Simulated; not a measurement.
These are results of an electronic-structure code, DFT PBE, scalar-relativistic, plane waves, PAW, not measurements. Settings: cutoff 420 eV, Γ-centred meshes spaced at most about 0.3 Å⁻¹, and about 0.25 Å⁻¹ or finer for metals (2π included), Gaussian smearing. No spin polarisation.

Each guess is relaxed in cell and atoms at zero pressure, on a coarse mesh first where it starts far from rest and then on a converged one. The steps can't lower the symmetry of the start, but it can rise. Energies are static (0 K, no zero-point motion).

Two unrelaxed guesses for BeB:

Guess 1.

```
Be B
1.0
     1.40127    0.80902    2.27476
    -1.40127    0.80902    2.27476
     0.00000   -1.61804    2.27476
Be B
1 1
Cartesian
  0.0000 0.0000 0.2191
  0.0000 0.0000 1.4869
```

Guess 2.

```
Be B
1.0
     2.09879    0.00000    0.00000
    -1.04940    1.81761    0.00000
     0.00000    0.00000    4.06550
Be B
1 1
Cartesian
  0.0000 0.0000 2.0328
  0.0000 0.0000 0.0000
```

Question: Which guess leads to the lower structure, and by how much?

Answer: Guess 1 ends lower, by 236 meV/atom. Guess 1: R3m at 7.7 Å³/atom → R3m at 7.7 Å³/atom; Guess 2: P6/mmm at 7.8 Å³/atom → P6/mmm at 8.4 Å³/atom. Counting B atoms around Be (those within 1.25 times the shortest such distance or 1.15 times the sum of covalent radii, 1.27 where that leaves under three; the shortest distance is added where it exceeds 1.18 times the sum of covalent radii), the end of guess 1 has Be 4 and the end of guess 2 has Be 2 from 2.5 Å. The end of guess 2 holds B–B nets (shortest 1.96 Å); in the end of guess 1 the shortest B–B distance is 2.30 Å. End of guess 1. Conventional cell: a = 2.298 Å, c = 10.065 Å. Be is surrounded by 4 B at 1.88–1.98 Å and 6 Be at 2.30 Å; B is surrounded by 4 Be at 1.88–1.98 Å and 6 B at 2.30 Å. End of guess 2. Conventional cell: a = 1.961 Å, c = 5.069 Å. Be is surrounded by 6 Be at 1.96 Å; B has 6 B at 1.96 Å.

Ends held by symmetry can be saddle points. Neither end is the lowest form computed: that has the CrB type, space group Cmcm (No. 63) and lies 0.76 eV/atom below the better end. Even the lowest of the cells shown lies +0.83 eV/atom against the elements. No dispersion correction is applied, so the spacing and binding between layers, chains or molecules are poorly described (P6/mmm), and this can change margins and order among such cells. Some candidate types were left out of the draw beforehand, so a known form may be missing.
